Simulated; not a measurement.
## TeO2 (fluorite structure)

The computed numbers are results of PBE, scalar-relativistic (no spin polarisation) in a plane-wave PAW code at 420 eV, Γ-centred 10×10×10 mesh, 0.05 eV Gaussian smearing. The datasets are the program's generated set soft_2.

```
Te O
1.0
     0.00000    2.69290    2.69290
     2.69290    0.00000    2.69290
     2.69290    2.69290    0.00000
Te O
1 2
Cartesian
  0.0000 0.0000 0.0000
  1.3464 1.3464 1.3464
  4.0393 4.0393 4.0393
```

The start was a prototype's sites filled with these elements. The Crystallography Open Database lists the compound in space groups Pbca, P41212, so this is a trial structure.

Path: Γ–X–U | K–Γ–L–W–X, with Γ = (0.000, 0.000, 0.000), X = (0.500, 0.000, 0.500), U = (0.625, 0.250, 0.625), K = (0.375, 0.375, 0.750), L = (0.500, 0.500, 0.500), W = (0.500, 0.250, 0.750) in reciprocal vectors of the calculation's cell.

Levels between -6 and 6 eV from the Fermi level at the path's named points:
| point | below E_F (eV) | above E_F (eV) |
| --- | --- | --- |
| Γ | -4.52 -4.52 -4.52 -3.53 -3.53 -3.53 | 1.43 1.43 1.43 |
| X | -2.21 -1.95 -1.95 -1.66 | 0.71 5.07 5.07 |
| U and K | -3.60 -2.41 -1.76 -1.38 | 2.54 4.29 4.56 |
| L | -5.58 -5.37 -5.37 -3.73 -3.73 -0.41 | 3.56 3.60 3.60 |
| W | -5.12 -5.12 -1.81 -1.80 -1.26 | 3.37 3.37 4.50 |

Q: By these bands, is it a metal or an insulator, and if it has a gap, where are the band edges on this path?

A: An insulator with a gap of 0.83 eV on the path, the valence band topping at L and the conduction band bottoming between Γ and X; the smallest direct gap is 2.37 eV.

Within 0.6 eV of the edges the projected states are 79 % O 2p at the top of the valence band and 72 % Te 5p at the bottom of the conduction band. 

Run time: 14 s on 2 threads of Arm Neoverse V1, on a shared host, peak memory 0.32 GiB.

Semilocal functionals underestimate band gaps, commonly by a third or more. Scalar-relativistic only: spin–orbit splittings of the heavy atoms' levels are missing.
